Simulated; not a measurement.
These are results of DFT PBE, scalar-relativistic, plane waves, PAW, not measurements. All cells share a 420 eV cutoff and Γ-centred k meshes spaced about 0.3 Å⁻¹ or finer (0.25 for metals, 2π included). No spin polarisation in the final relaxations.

These are static total energies at zero pressure. All come from trial cells, and lower structures may exist.

**Question.** Order these relaxed structures of TaGe3W2 by energy, lowest first, with the energy over the lowest of them.
A.

```xyz
6
Lattice="3.4357 0.0000 0.0000 0.0000 3.4357 0.0000 0.0000 0.0000 8.4543" Properties=species:S:1:pos:R:3 pbc="T T T"
Ta    0.0000    0.0000    0.0000
Ge    0.0000    0.0000    5.7351
Ge    0.0000    0.0000    2.7192
Ge    1.7179    1.7179    4.2272
W     1.7179    1.7179    1.6273
W     1.7179    1.7179    6.8271
```

B.

```xyz
12
Lattice="5.4259 0.0000 0.0000 -2.7130 4.6990 0.0000 0.0000 0.0000 7.6811" Properties=species:S:1:pos:R:3 pbc="T T T"
Ta    0.0000    0.0000    3.8405
Ta    0.0000    0.0000    0.0000
Ge    1.8432    0.0000    1.9203
Ge    3.5827    0.0000    5.7608
Ge   -0.9216    1.5962    1.9203
Ge   -1.7914    3.1027    5.7608
Ge    1.7914    3.1027    1.9203
Ge    0.9216    1.5962    5.7608
W     2.7130    1.5663    3.8405
W     0.0000    3.1327    0.0000
W     0.0000    3.1327    3.8405
W     2.7130    1.5663    0.0000
```

C.

```xyz
6
Lattice="2.7345 -4.7657 0.0000 2.7345 4.7657 0.0000 0.0000 0.0000 4.3624" Properties=species:S:1:pos:R:3 pbc="T T T"
Ta    2.7345    0.0000    0.0000
Ge    0.0000    0.0000    0.0000
Ge    2.7345   -1.6447    2.1812
Ge    2.7345    1.6447    2.1812
W     1.3673    2.3829    0.0000
W     1.3673   -2.3829    0.0000
```

D.

```xyz
12
Lattice="4.8668 -4.6167 0.0000 4.8668 4.6167 0.0000 0.0000 0.0000 4.3732" Properties=species:S:1:pos:R:3 pbc="T T T"
Ta    4.8668   -3.4878    3.2799
Ta    4.8668    3.4878    1.0933
Ge    1.6833   -0.9369    3.2799
Ge    1.6833    0.9369    1.0933
Ge    4.8668    0.8938    1.0933
Ge    4.8668   -0.8938    3.2799
Ge    8.0504    0.9369    1.0933
Ge    8.0504   -0.9369    3.2799
W     3.2506    1.1213    3.2799
W     3.2506   -1.1213    1.0933
W     6.4831    1.1213    3.2799
W     6.4831   -1.1213    1.0933
```

**Answer.** B (0 meV/atom), C (31 meV/atom), A (56 meV/atom), D (119 meV/atom). Forms: B P6_3/mcm; C Cmmm; A P4/mmm; D Cmcm. Counting Ge atoms around Ta and W (those within 1.25 times the shortest such distance or 1.15 times the sum of covalent radii): B has Ta 6, W 6; C has Ta 6, W 6; A has Ta 2, W 5; D has Ta 7, W 7. Even the lowest lies +0.12 eV/atom against the elements.

Spin–orbit coupling, which can matter for Ta and W, is left out. With atoms moved at random, P6_3/mcm came back. Without a clear test, and held by symmetry: Cmmm, P4/mmm and Cmcm. Some structure types and database cells were kept out of the candidates from the start, so a known form may be missing.

Timing: 8 of the runs behind this (PBE cell relaxation; inputs of 6 to 12 atoms) took 21 s to 4.6 min of wall time each (median 75 s), on one thread of Intel Xeon 6975P-C (Granite Rapids). Launch command: `dft run input.yaml --threads 1 --pin off --max-ram 2560MiB --backend cpu --events-out ev --progress --plain --runs-dir out`. The hosts were shared, so the times are rough. The program was a development build.
